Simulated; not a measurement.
All numbers below come from DFT PBE, scalar-relativistic, plane waves, PAW. All cells share a 420 eV cutoff and Γ-centred k meshes spaced at most about 0.3 Å⁻¹ (about 0.25 or finer for metals, 2π included). No spin polarisation.

Each guess is relaxed in cell and atoms at zero pressure, on a coarse mesh first where it starts far from rest and then on a converged one. The steps can't lower the symmetry of the start, but it can rise. Energies are static (0 K, no zero-point motion).

Two unrelaxed guesses for LiTa2O3:

A.

```
CELL_PARAMETERS angstrom
4.82994 0.00000 0.00000
-2.41497 4.18285 0.00000
0.00000 0.00000 3.36821
ATOMIC_POSITIONS crystal
Li 0.00000 0.00000 0.00000
Ta 0.33333 0.66667 0.00000
Ta 0.66667 0.33333 0.00000
O 0.50000 0.00000 0.50000
O 0.00000 0.50000 0.50000
O 0.50000 0.50000 0.50000
```

B.

```
CELL_PARAMETERS angstrom
5.23196 0.00000 0.00000
0.00000 5.23196 0.00000
0.00000 0.00000 5.23196
ATOMIC_POSITIONS crystal
Li 0.00000 0.00000 0.00000
Li 0.50000 0.50000 0.50000
Ta 0.27037 0.27037 0.27037
Ta 0.72963 0.72963 0.27037
Ta 0.72963 0.27037 0.72963
Ta 0.27037 0.72963 0.72963
O 0.80101 0.50000 0.00000
O 0.19899 0.50000 0.00000
O 0.00000 0.80101 0.50000
O 0.00000 0.19899 0.50000
O 0.50000 0.00000 0.80101
O 0.50000 0.00000 0.19899
```

Question: Where do they end, and which end is lower?

Answer: A ends lower, by 0.39 eV/atom. A: P6/mmm at 11.3 Å³/atom → P6/mmm at 11.9 Å³/atom; B: P23 at 11.9 Å³/atom → P4_232 at 14.3 Å³/atom. Counting O atoms around Li and Ta (those within 1.25 times the shortest such distance or 1.15 times the sum of covalent radii, 1.27 where that leaves under three; the shortest distance is added where it exceeds 1.18 times the sum of covalent radii), the end of A has Li 12 from 3.0 Å, Ta 6 and the end of B has Li 12 from 3.1 Å, Ta 3. End of A. Conventional cell: a = 5.065 Å, c = 3.208 Å. Li is surrounded by 6 Ta at 2.92 Å, 12 O at 3.00 Å and 2 Li at 3.21 Å; Ta is surrounded by 6 O at 2.17 Å, 3 Ta at 2.92 Å and 3 Li at 2.92 Å; around O lie 4 Ta at 2.17 Å, 4 O at 2.53 Å and 4 Li at 3.00 Å. End of B. Conventional cell: a = 5.552 Å. Li has 4 Ta at 2.40 Å and 12 O at 3.10 Å; Ta is surrounded by 3 O at 1.96 Å and 2 Li at 2.40 Å; O has 2 Ta at 1.96 Å, 2 O at 2.78 Å and 4 Li at 3.10 Å.

Ends held by symmetry can be saddle points. Spin–orbit coupling, which can matter for Ta, is left out. In P6/mmm an odd number of electrons in the primitive cell allows no gap without spin; a larger cell or a magnetic state could open one. A magnetic state wasn't ruled out in cells without spin, among them P6/mmm.
